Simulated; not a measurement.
Input and command of a calculation (plane waves; scalar-relativistic PAW potentials unless the input names others):

```yaml
crystal:
  lattice:
    - [2.8641899526, 0.0, 0.0]
    - [-1.4320949763, 2.4804612602, 0.0]
    - [0.0, 0.0, 6.8085228056]
  atoms:
    - { symbol: Cu, position: [0.3333333333, 0.6666666667, 0.0496159346] }
    - { symbol: Cu, position: [0.6666666667, 0.3333333333, 0.5496159346] }
    - { symbol: F, position: [0.3333333333, 0.6666666667, 0.3324840654] }
    - { symbol: F, position: [0.6666666667, 0.3333333333, 0.8324840654] }
basis:
  ecutwfc: 420
kpoints:
  mp_grid: { grid: [18, 18, 8] }
hamiltonian:
  xc: pbe
scf:
  occupations: { method: gaussian, width: 0.1 }
  max_iter: [1, 2]
output:
  forces: true
  eigenvalues: true
  stress: true
```

```bash
dft run input.yaml --threads 1 --pin off --max-ram 2560MiB --backend cpu --events-out ev --progress --plain --runs-dir out
```

What will the program do with this input?

The program refuses it, because of a value of the wrong type (scf.max_iter: not typed → [1, 2]). Without that key it is accepted.

Abridged log:
```
Error: YAML parse error: error: line 19 column 13: expected string scalar
  --> <input>:19:13
   |
17 | scf:
18 |   occupations: { method: gaussian, width: 0.1 }
19 |   max_iter: [1, 2]
   |             ^ expected string scalar
20 | output:
21 |   forces: true
   |
```